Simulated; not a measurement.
# WSe2: the cell at several levels of theory, part 2 of 2

The system is a WSe2 bilayer, stacking A'B, a generated structure that needn't be the ground state.

Plane waves. Earlier steps stand in the parts before.

### 3 Relaxing with r2SCAN+rVV10

The cell of step 2 is the starting point.

input.yaml reads:

```yaml
crystal:
  lattice:
    - [3.2862440242, 0.0, 0.0]
    - [-1.6431220121, 2.845970808, 0.0]
    - [0.0, 0.0, 44.8155508752]
  atoms:
    - { symbol: W, position: [0.3333333333, 0.6666666667, 0.2399649719] }
    - { symbol: Se, position: [0.6666666667, 0.3333333333, 0.2774689617] }
    - { symbol: Se, position: [0.6666666667, 0.3333333333, 0.2023804141] }
    - { symbol: W, position: [0.3333333333, 0.6666666667, 0.3848181548] }
    - { symbol: Se, position: [0.0, 0.0, 0.4224027125] }
    - { symbol: Se, position: [0.0, 0.0, 0.347314165] }
  periodic: [true, true, false]
kpoints:
  mp_grid: { grid: [12, 12, 1] }
hamiltonian:
  xc: r2scan
  dispersion: rvv10
scf:
  occupations: { method: fermi_dirac, width: 0.02 }
relax:
  f_tol: 0.005
  cell: {}
```

Log, cut to the lines that bear on the results:

```text
[...]
Pseudopotentials: kind: paw
Pseudopotential: W, paw, valence charge 14, recommended cutoff 500 eV (meta_gga), W.paw
Pseudopotential: Se, paw, valence charge 16, recommended cutoff 500 eV (meta_gga), Se.paw
Functional definition: r2SCAN+rVV10
[...]
Crystal: 6 atoms, lattice volume = 419.140 Å³
Basis set: ecut = 500 eV, 10465 PW (Γ), exchange–correlation on 108×108×1500 points (64 copies of the dense FFT grid, shifted against one another)
Bands: 56, of which v1, the nominal top of the filled ones, is band 46 counted from 1 (45 counted from 0)
Symmetry: 12 space group operations
Space group: P-3m1 (ITA 164), of the structure as read, at distance tolerance 7.5e-5 Å
k-points: 19 of 144
[...]
rVV10 density: all electrons in the spheres
[...]
--- Relaxed structure (5 steps of the walk, 4 accepted, 1 SCFs on fresh bases) ---
  F+E_penalty+E_count = -42699.75105031 eV   max|allowed force component| = 8.760e-4 eV/Å   (the final SCF, on the basis selected at the relaxed cell)
  cell:  # Å, volume = 422.8831 Å³
    - [3.300885476396602, 0.0, 5.865307739559463e-129]
    - [-1.650442738198301, 2.858650677542556, 2.2370683075932385e-128]
    - [7.998705983635887e-128, 3.984520786428538e-127, 44.8155508752]
  atoms:
    - { symbol: W, position: [0.3333333333333333, 0.6666666666666666, 0.23782101862468624] }
    - { symbol: Se, position: [0.6666666666666666, 0.3333333333333333, 0.2749551971587565] }
    - { symbol: Se, position: [0.6666666666666666, 0.3333333333333333, 0.20068511559789315] }
    - { symbol: W, position: [0.3333333333333333, 0.6666666666666666, 0.3869621080419803] }
    - { symbol: Se, position: [-1.6193119785017047e-34, -3.7595644945091587e-34, 0.4240980110687735] }
    - { symbol: Se, position: [-1.7401966509252788e-34, -5.5641554518735546e-34, 0.34982792950791014] }
```

Wall time 21 s (1 × NVIDIA H100 80GB HBM3 with 2 threads of AMD EPYC 7R13 (Zen 3), shared host); peak host memory 1.4 GiB.

The steps:

```csv
step,energy change (meV/atom),largest force (eV/Å),area (Å²/atom)
1,0.0,0.3118,1.559
2*,6.1,0.6278,1.604
3,-3.5,0.0299,1.573
4,-3.6,0.0119,1.573
5,-3.6,0.0009,1.573
6,-3.6,0.0009,1.573
```

A star marks a trial step that the optimiser took back.

The table lists every geometry solved, with passes on a fresh basis, whose energies don't compare exactly with the rows above.

|  | before | after | change |
| --- | --- | --- | --- |
| a (Å) | 3.286 | 3.301 | +0.45 % |
| area (Å²/atom) | 1.559 | 1.573 | +0.89 % |
| shortest distance (Å) | 2.535 | 2.530 | -0.18 % |
| thickness (Å) | 9.860 | 10.012 | +0.152 Å |

### 4 PBE-D4: cell and atoms

Edit input.yaml of step 3 so:

```diff
@@ -16,4 +16,4 @@
 hamiltonian:
-  xc: r2scan
-  dispersion: rvv10
+  xc: pbe
+  dispersion: d4
 scf:
```

Log, cut to the lines that bear on the results:

```text
[...]
[... 4 set-up lines as earlier in the session ...]
[...]
Crystal: 6 atoms, lattice volume = 419.140 Å³
Basis set: ecut = 420 eV, 8345 PW (Γ), exchange–correlation on 48×48×600 points (8 copies of the dense FFT grid, shifted against one another)
Bands: 56, of which v1, the nominal top of the filled ones, is band 46 counted from 1 (45 counted from 0)
[... 2 set-up lines as earlier in the session ...]
k-points: 19 of 144
[...]
SCF iter   1: F=—  HF=-42651.803818 eV  |F-HF|=—  |Δ(HF+E_count)|=         —  Δρ=2.51e-3  dr2=3.78e-2  ethr=1.77e-3  ⟨swp⟩=16.4  Hψ=6223  notcnv=0
[...]
--- Relaxed structure (5 steps of the walk, 3 accepted, 1 SCFs on fresh bases) ---
  F+E_penalty+E_count = -42651.81599292 eV   max|allowed force component| = 5.554e-4 eV/Å   (the final SCF, on the basis selected at the relaxed cell)
  cell:  # Å, volume = 418.4282 Å³
    - [3.2834528132918037, 0.0, 2.1903743338798782e-129]
    - [-1.6417264066459019, 2.843553548438185, -1.0444666962271124e-128]
    - [2.987082872504721e-128, -1.4722641787016808e-127, 44.8155508752]
  atoms:
    - { symbol: W, position: [0.33333333333333337, 0.6666666666666667, 0.2397552219955827] }
    - { symbol: Se, position: [0.6666666666666667, 0.33333333333333337, 0.27728342416024054] }
    - { symbol: Se, position: [0.6666666666666667, 0.33333333333333337, 0.2021567204718761] }
    - { symbol: W, position: [0.33333333333333337, 0.6666666666666667, 0.3850279046710839] }
    - { symbol: Se, position: [-1.960535712883275e-33, -3.5433895360748816e-33, 0.42262640619479064] }
    - { symbol: Se, position: [-2.2461179623161507e-33, -3.7238486318113215e-33, 0.3474997025064262] }
```

Run time: 39 s. Hardware: 1 × NVIDIA H100 80GB HBM3 with 2 threads of AMD EPYC 7R13 (Zen 3), shared host; peak host memory 1.2 GiB.

The steps:

```csv
step,energy change (meV/atom),largest force (eV/Å),area (Å²/atom)
1,0.0,0.0076,1.559
2*,0.0,0.0118,1.554
3,0.0,0.0054,1.555
4*,0.0,0.0503,1.556
5,0.0,0.0006,1.556
6,0.0,0.0006,1.556
```

A star marks a trial step that the optimiser took back.

The table lists every geometry solved, with passes on a fresh basis, whose energies don't compare exactly with the rows above.

```
                       before  after    change
                a (Å)   3.286  3.283   -0.08 %
       area (Å²/atom)   1.559  1.556   -0.17 %
shortest distance (Å)   2.535  2.534   -0.02 %
        thickness (Å)   9.860  9.880  +0.020 Å
```

### 5 The cells side by side

What follows sums up all 2 parts.

```
       level  a (Å)  area (Å²/atom)  SCF geometries
  PBE-D3(BJ)  3.286           1.559              10
r2SCAN+rVV10  3.301           1.573               6
      PBE-D4  3.283           1.556               6
```

What this shows: From the start to the first minimum the area moved by -25.6 %. PBE-D4 gives the smallest cell and r2SCAN+rVV10 the largest; they differ by 1.1 % in area, a mean of 0.5 % in length.
